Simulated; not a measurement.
## Ti₂WN₃: rattling a relaxed structure

It was reached by relaxing an invented guess, and it needn't be the stable form of this composition.

Computed with an electronic-structure code, DFT PBE, scalar-relativistic, plane waves, PAW. Cutoff 420 eV; k points 12×12×12 on the computed 6-atom cell (Γ-centred); Gaussian smearing, width 0.10 eV; no spin polarisation.

The cell below (6 atoms, space group R32 (No. 155)) is relaxed within its symmetry.

```cif
data_structure
_symmetry_space_group_name_H-M 'P 1'
_symmetry_Int_Tables_number 1
_cell_length_a 3.9819
_cell_length_b 3.9819
_cell_length_c 3.9819
_cell_angle_alpha 77.298
_cell_angle_beta 77.298
_cell_angle_gamma 77.298
_cell_volume 59.10
loop_
_atom_site_label
_atom_site_type_symbol
_atom_site_fract_x
_atom_site_fract_y
_atom_site_fract_z
_atom_site_occupancy
Ti1 Ti 0.16558 0.16558 0.16558 1
Ti2 Ti 0.83442 0.83442 0.83442 1
W1 W 0.50000 0.50000 0.50000 1
N1 N 0.00000 0.66406 0.33594 1
N2 N 0.66406 0.33594 0.00000 1
N3 N 0.33594 0.00000 0.66406 1
```

For the test a repeat of it with 12 atoms (edges 3.98, 3.98, 7.96 Å) was strained at random (σ = 1.5 % a component), the atoms were moved at random (σ = 0.05 Å), and all was relaxed again on a coarse 6×6×4 mesh (in the run’s order of axes) with 0.20 eV smearing, with no symmetry imposed.

These runs have no spin–orbit coupling, which can matter for W.

Q: Does it come back?

A: It returns, within 1 meV/atom of the unmoved cell on that mesh and with the same symmetry when read at 0.1 Å. No instability shows in this cell; modes of other wave vectors, which need another repeat, aren't tested.

Wall times, where recorded: PBE single point (12 atoms), 39 s; PBE cell relaxation (2 runs, 6 to 12 atoms), 3.2 to 7.1 min each. They ran on one thread of Arm Neoverse V1. Launch command: `dft run input.yaml --threads 1 --pin off --max-ram 2560MiB --backend cpu --events-out ev --progress --plain --runs-dir out`. Each time covers all that its run computed. The hosts were shared with other jobs. The program was a development build.
